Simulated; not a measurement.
Computed with DFT PBE, scalar-relativistic, plane waves, PAW. All cells share a 420 eV cutoff and Γ-centred k meshes spaced at most about 0.3 Å⁻¹ (about 0.25 or finer for metals, 2π included). No spin polarisation.

Each guess is relaxed in cell and atoms at zero pressure, on a coarse mesh first where it starts far from rest and then on a converged one. The steps can't lower the symmetry of the start, but it can rise. Energies are static (0 K, no zero-point motion).

Two unrelaxed guesses for Ga2SnTe2:

A.

Space group P4/mmm (No. 123). a = 4.616 Å, b = 4.616 Å, c = 6.102 Å, α = 90.00°, β = 90.00°, γ = 90.00°
| atom | site | symmetry | x | y | z |
| --- | --- | --- | --- | --- | --- |
| Ga | 2h | 4mm | 0.5000 | 0.5000 | 0.7247 |
| Sn | 1a | 4/mmm | 0.0000 | 0.0000 | 0.0000 |
| Te | 2e | mmm. | 0.5000 | 0.0000 | 0.5000 |

B.

Space group P6_3/mmc (No. 194). a = 4.233 Å, b = 4.233 Å, c = 18.323 Å, α = 90.00°, β = 90.00°, γ = 120.00°
| atom | site | symmetry | x | y | z |
| --- | --- | --- | --- | --- | --- |
| Ga | 4f | 3m. | 0.3333 | 0.6667 | 0.3968 |
| Sn | 2a | -3m. | 0.0000 | 0.0000 | 0.5000 |
| Te | 4f | 3m. | 0.6667 | 0.3333 | 0.3293 |

**Question.** Where do they end, and which end is lower?

**Answer.** B ends lower, by 190 meV/atom. A: P4/mmm at 26.0 Å³/atom → P4/mmm at 29.0 Å³/atom; B: P6_3/mmc at 28.4 Å³/atom → P6_3/mmc at 29.9 Å³/atom. Counting Te atoms around Ga and Sn (those within 1.25 times the shortest such distance or 1.15 times the sum of covalent radii; the shortest distance is added where it is long for a bond), the end of A has Ga 4, Sn 8 from 3.6 Å and the end of B has Ga 3, Sn 6 from 4.1 Å. End of A. Conventional cell: a = 5.528 Å, c = 4.738 Å. Ga has 2 Ga at 2.37 Å, 4 Te at 3.01 Å and 4 Sn at 4.08 Å; Sn has 8 Te at 3.64 Å and 8 Ga at 4.08 Å; Te has 4 Ga at 3.01 Å and 4 Sn at 3.64 Å. End of B. Conventional cell: a = 4.072 Å, c = 20.833 Å. Around Ga lie 3 Te at 2.75 Å and 3 Sn at 3.03 Å; Sn has 6 Ga at 3.03 Å; Te is surrounded by 3 Ga at 2.75 Å.

Ends held by symmetry can be saddle points. Neither end is the lowest form computed: that has space group P-3m1 (No. 164) and lies 1 meV/atom below the better end. Weakly bound directions are ill-defined at this level, which has no dispersion term (P6_3/mmc), and this can change margins and order among such cells. These runs have no spin–orbit coupling, which can matter for Te. Some candidate types were left out of the draw beforehand, so a known form may be missing.
